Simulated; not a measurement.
Theory: DFT PBE, scalar-relativistic, plane waves, PAW. Cutoff 420 eV, Γ-centred meshes of about 0.25 Å⁻¹ or finer for metals and 0.3 Å⁻¹ for insulators (2π included), Gaussian smearing. Collinear spin where magnetic atoms keep a moment.

Relaxed structures of OsBr₄, with energies over the first row. Coordination counts Br atoms around Os (those within 1.25 times the shortest such distance or 1.15 times the sum of covalent radii).

```csv
#,form,sites,V (Å³/atom),coordination,ΔE (meV/atom),moments
1,I-43m,Os 2a; Br 8c,54.0,Os 4,0,no moments
2,P-43m,Os 1a; Br 4e,54.2,Os 4,1,no moments
```

A further structure, relaxed alike (ferromagnetic moments up to 1.1 μB):

```cif
data_structure
_symmetry_space_group_name_H-M 'Cmmm'
_symmetry_Int_Tables_number 65
_cell_length_a 8.9135
_cell_length_b 10.3439
_cell_length_c 3.8231
_cell_angle_alpha 90.000
_cell_angle_beta 90.000
_cell_angle_gamma 90.000
_cell_volume 352.49
loop_
_atom_site_label
_atom_site_type_symbol
_atom_site_symmetry_multiplicity
_atom_site_Wyckoff_symbol
_atom_site_fract_x
_atom_site_fract_y
_atom_site_fract_z
_atom_site_occupancy
Os1 Os 2 c 0.50000 0.00000 0.50000 1
Br1 Br 4 h 0.77296 0.00000 0.50000 1
Br2 Br 4 i 0.50000 0.83832 0.00000 1
```

**Question.** Where does it fall in the ranking, and at what energy?

**Answer.** It is the lowest, 214 meV/atom below row 1, with space group Cmmm (No. 65) and 35.2 Å³/atom. Counting Br atoms around Os, this cell has Os 6 and row 1 has Os 4. Around Os lie 6 Br at 2.43–2.54 Å; Br on a site of symmetry 2mm is surrounded by 1 Os at 2.43 Å; Br on a site of symmetry m2m is surrounded by 2 Os at 2.54 Å.

No dispersion correction is applied, so the spacing and binding between layers, chains or molecules are poorly described (Cmmm, I-43m, P-43m), and this can change margins and order among such cells. Spin–orbit coupling, which can matter for Os, is left out. Another magnetic order may lie lower. Trial moments fell under 0.15 μB along the way in I-43m and P-43m; another start might hold them. Cells relaxed within their symmetry can be saddle points. Some structure types and database cells were kept out of the candidates from the start, so a known form may be missing.

Run times: 5 of the runs behind this (PBE cell relaxation; inputs of 5 atoms) needed 13 s to 15 min of wall time each (median 19 s), on one thread of Arm Neoverse V2. Launch command: `dft run input.yaml --threads 1 --pin off --max-ram 2560MiB --backend cpu --events-out ev --progress --plain --runs-dir out`. The hosts were shared, so the times are rough. The program was a development build.
